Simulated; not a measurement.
All numbers below come from DFT PBE, scalar-relativistic, plane waves, PAW. All cells share a 420 eV cutoff and Γ-centred k meshes spaced at most about 0.3 Å⁻¹ (about 0.25 or finer for metals, 2π included). No spin polarisation.

Temperature and zero-point effects are left out.

Question: Order these relaxed structures of Ir4Pt3 by energy, lowest first, with the energy over the lowest of them.
A.

```
CELL_PARAMETERS angstrom
2.77112 0.00000 0.00000
-1.38556 2.39986 0.00000
0.00000 0.00000 15.80703
ATOMIC_POSITIONS crystal
Ir 0.33333 0.66667 0.35900
Ir 0.66667 0.33333 0.64100
Ir 0.66667 0.33333 0.93220
Ir 0.33333 0.66667 0.06780
Pt 0.00000 0.00000 0.21302
Pt 0.00000 0.00000 0.78698
Pt 0.00000 0.00000 0.50000
```

B.

```
CELL_PARAMETERS angstrom
3.69021 0.00000 0.00000
0.00000 3.69021 0.00000
0.00000 0.00000 8.99717
ATOMIC_POSITIONS crystal
Ir 0.00000 0.50000 0.78661
Ir 0.50000 0.00000 0.78661
Ir 0.00000 0.50000 0.21339
Ir 0.50000 0.00000 0.21339
Pt 0.00000 0.50000 0.50000
Pt 0.50000 0.00000 0.50000
Pt 0.00000 0.00000 0.00000
```

C.

```
CELL_PARAMETERS angstrom
-3.07462 3.07462 3.07462
3.07462 -3.07462 3.07462
3.07462 3.07462 -3.07462
ATOMIC_POSITIONS crystal
Ir 0.50000 0.50000 0.50000
Ir 0.00000 0.00000 0.50000
Ir 0.00000 0.50000 0.00000
Ir 0.50000 0.00000 0.00000
Pt 0.00000 0.50000 0.50000
Pt 0.50000 0.00000 0.50000
Pt 0.50000 0.50000 0.00000
```

Answer: A (0 meV/atom), C (497 meV/atom), B (535 meV/atom). Forms: A P-3m1; C Im-3m; B P4/mmm. Counting all near atoms (those within 1.25 times the shortest distance at each site; a plus sign parts nearer from farther groups; a slash parts the counts of unlike sites): A has Ir 12, Pt 12; C has Ir 6+6, Pt 8+4; B has Ir 7, Pt 6/8. All come from invented guesses. Even the lowest of the cells shown lies +0.11 eV/atom against the elements.

Spin–orbit coupling, which can matter for Ir and Pt, is left out. Cells relaxed within their symmetry can be saddle points. Some structure types and database cells were kept out of the candidates from the start, so a known form may be missing.
